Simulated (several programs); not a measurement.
# What each method gives for ZrOSe (Janus 2H monolayer)

A free-standing Janus 2H monolayer of ZrOSe, relaxed with r2SCAN in the unnamed code, was computed with several methods. The sheet's in-plane cell has a = 3.392 Å, b = 3.392 Å (γ = 120.0°), and its outermost atoms lie 2.79 Å apart along the normal. Zr is surrounded by 3 O at 2.16 Å and 3 Se at 2.71 Å; O is surrounded by 3 Zr at 2.16 Å and 1 Se at 2.79 Å; Se is surrounded by 3 Zr at 2.71 Å and 1 O at 2.79 Å. Values at 0 K without nuclear motion; spin polarisation is off, and the phase may be a hypothetical one.

```cif
data_structure
_symmetry_space_group_name_H-M 'P 1'
_symmetry_Int_Tables_number 1
_cell_length_a 3.3920
_cell_length_b 3.3920
_cell_length_c 30.5140
_cell_angle_alpha 90.000
_cell_angle_beta 90.000
_cell_angle_gamma 120.000
_cell_volume 304.04
loop_
_atom_site_label
_atom_site_type_symbol
_atom_site_fract_x
_atom_site_fract_y
_atom_site_fract_z
_atom_site_occupancy
Zr1 Zr 0.33333 0.66667 0.30529 1
O1 O 0.66667 0.33333 0.33545 1
Se1 Se 0.66667 0.33333 0.24410 1
```
Periodic in the plane only; c spans the vacuum.

Gaps and times are for a single point on this cell. Times are rough, from shared hosts (Arm Neoverse V1), and each method has its own mesh and cell size. PM6 (MOPAC), PM7 (MOPAC), GFN1-xTB (tblite), GFN2-xTB (tblite) treat a cluster of cells at its zone centre, which samples few k points: where these miss a band edge, the gap comes out too large for that reason alone. Gaps from k meshes are read at a limited set of points (mesh, symmetry points, PBE's band edges), so each method's own least gap may be somewhat smaller. xTB and the PM methods were fitted mostly to molecules, and can miss a solid's gap by electronvolts. Minimal bases can be far off for gaps. Times of the plane-wave ladder aren't listed, since it ran on unlike processors and cards. GLLB-SC's gap includes the derivative discontinuity. d marks a direct gap, i an indirect one (no mark: not told apart), a dash a value that wasn't computed or didn't pass its checks.

```tsv
method	kind	gap (eV)	atoms computed	processor time
GFN1-xTB (tblite)	tight binding	0.38	cluster	–
GFN2-xTB (tblite)	tight binding	0.55	cluster	–
light PBE (260 eV and a coarse mesh)	light plane-wave	0.59 i	3	4.7 s
PM7 (MOPAC)	semi-empirical	3.11	cluster	–
PM6 (MOPAC)	semi-empirical	3.45	cluster	–
PBE/single zeta (GPAW)	small basis	0.49 i	3	–
PBE	semilocal	0.58 i	3	–
LDA	semilocal	0.49 i	3	–
r2SCAN	semilocal	0.81 i	3	–
PBE+SOC	semilocal	0.46 i	3	–
GLLB-SC (GPAW)	model potential	1.29	3	–
PBE0	hybrid	2.00 i	3	–
r2SCANh	hybrid	1.35 i	3	–
HSE06	hybrid	1.29 i	3	–
HSE06+SOC	hybrid	1.15 i	3	–
```

Against HSE06 (1.29 eV) and with closed or daggered gaps left aside, the nearest gap at the points sampled is that of GLLB-SC (GPAW) (0.00 eV) and the farthest that of PM6 (MOPAC) (+2.16 eV). HSE06 is only a yardstick of convenience, and nearness to it can be luck.

Only the rows marked +SOC include spin-orbit coupling.
